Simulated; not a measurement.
## What DFT gives for LaGa2Ge

```yaml
crystal:
  lattice:
    - [4.24708, 0.07131, 0.01089]
    - [0.07131, 4.60669, 0.02253]
    - [0.01089, 0.02253, 4.41218]
  atoms:
    - { symbol: Ga, position: [0.93478, 0.50402, 0.48646] }
    - { symbol: Ga, position: [0.52183, 0.00264, 0.47064] }
    - { symbol: Ge, position: [0.48564, 0.48050, 0.99278] }
    - { symbol: La, position: [0.00341, 0.99512, 0.01880] }
```

The numbers come from plane-wave PAW DFT: revPBE, no spin polarisation, 420 eV, 4×4×4 Γ-centred k points, fermi-dirac occupations (width 0.1 eV). Nothing was relaxed.

(1) Describe some of the short contacts.

(2) Which atom feels the largest force, and which way?

(3) Is the cell too large or too small?

(4) Is it stable against the elements?

(5) Metal or insulator?

Origin: a cell with a point defect, so it need not be a known compound. Caveats: the k mesh is coarse if the cell is a metal; atoms or cell far from equilibrium; forces of this functional can be a tenth off on these datasets; f levels without a U or exact exchange are poorly placed.

Results:

(1) Ga–Ga at 2.85 Å: least valence density 0.22 e/Å³ and ELF 0.46 there. Ga–La at 2.85 Å: least valence density 0.25 e/Å³ and ELF 0.22 there. Ga–Ge at 2.91 Å: least valence density 0.22 e/Å³ and ELF 0.45 there. Both are smooth PAW fields, read partly inside the augmentation spheres.

(2) The largest is on La4: 1.60 eV/Å, components (0.17, -0.18, -1.58). It makes 140° with the line to a nearest neighbour, Ga2 at 2.85 Å, pointing away from it.

(3) The pressure is 4.9 GPa (compression positive), so with the atoms held at these fractions the cell would first expand; the forces are large, so a full relaxation may end otherwise. The principal stresses 0.4, 5.5, 8.9 GPa differ, so its shape would change too.

(4) -0.40 eV an atom against the elements' usual phases (free molecules for gases, crystals otherwise, with no correction for O₂ or N₂), so it is bound against them; other compounds may still compete. Relaxing would lower it.

(5) It is a metal, with about 2.4 states/eV a cell as the mean within 0.25 eV of the Fermi level, mostly Ga p (34 %), La d (30 %) and Ge p (17 %).

The run behind this (4 atoms in its input) took 34 s of wall time on 2 threads (processor not recorded). Launch command: `dft run input.yaml --threads 2 --pin off --max-ram 2560MiB --backend cpu --events-out ev --progress --plain --runs-dir out`. The program was a development build.
